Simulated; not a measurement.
All numbers below come from DFT PBE, scalar-relativistic, plane waves, PAW. Settings: cutoff 420 eV, Γ-centred meshes spaced at most about 0.3 Å⁻¹, and about 0.25 Å⁻¹ or finer for metals (2π included), Gaussian smearing. No spin polarisation in the final relaxations.

These are static total energies at zero pressure. All come from trial cells, and lower structures may exist.

**Question.** Order these relaxed structures of GaB3Sb4 by energy, lowest first, with the energy over the lowest of them.
1.

```xyz
8
Lattice="3.8766 0.0000 0.0000 0.0000 3.9113 5.5493 0.0000 -3.9113 5.5493" Properties=species:S:1:pos:R:3 pbc="T T T"
Ga    1.9383    0.0000    5.5310
B     0.0000   -1.9374    8.3307
B     1.9383    0.0000   11.0785
B     0.0000    1.9374    8.3307
Sb    1.9383    2.0818    4.0792
Sb    0.0000    0.0000    1.3796
Sb    0.0000    0.0000    7.1346
Sb    1.9383   -2.0818    4.0792
```

2.

```xyz
8
Lattice="3.8468 0.0000 0.0000 -1.9234 3.3314 0.0000 0.0000 0.0000 12.9774" Properties=species:S:1:pos:R:3 pbc="T T T"
Ga    1.9234    1.1105    3.3219
B     1.9234    1.1105    9.7372
B     0.0000    2.2210   12.7710
B     0.0000    2.2210    6.6996
Sb    1.9234    1.1105    5.9722
Sb    1.9234    1.1105   12.0412
Sb    0.0000    2.2210    2.0887
Sb    0.0000    2.2210    9.0082
```

**Answer.** 2 (0 meV/atom), 1 (13 meV/atom). Forms: 2 Ga and B ordered on wurtzite sites, P3m1; 1 Ga and B ordered on zinc blende sites, Amm2. Counting Sb atoms around B and Ga (those within 1.25 times the shortest such distance or 1.15 times the sum of covalent radii): cell 2 has Ga 4, B 4; cell 1 has Ga 4, B 4. Even the lowest lies +0.37 eV/atom against the elements.

For metals, differences of a few meV/atom aren't resolved. These runs have no spin–orbit coupling, which can matter for Sb. Cells relaxed within their symmetry can be saddle points. Some candidate types were left out of the draw beforehand, so a known form may be missing.

Timing: of two of the runs behind this (PBE cell relaxation; inputs of 8 atoms), the shorter took 4.5 min of wall time and the longer 7 min, on one thread of Arm Neoverse V1. Launch command: `dft run input.yaml --threads 1 --pin off --max-ram 2560MiB --backend cpu --events-out ev --progress --plain --runs-dir out`. The hosts were shared, so the times are rough. The program was a development build.
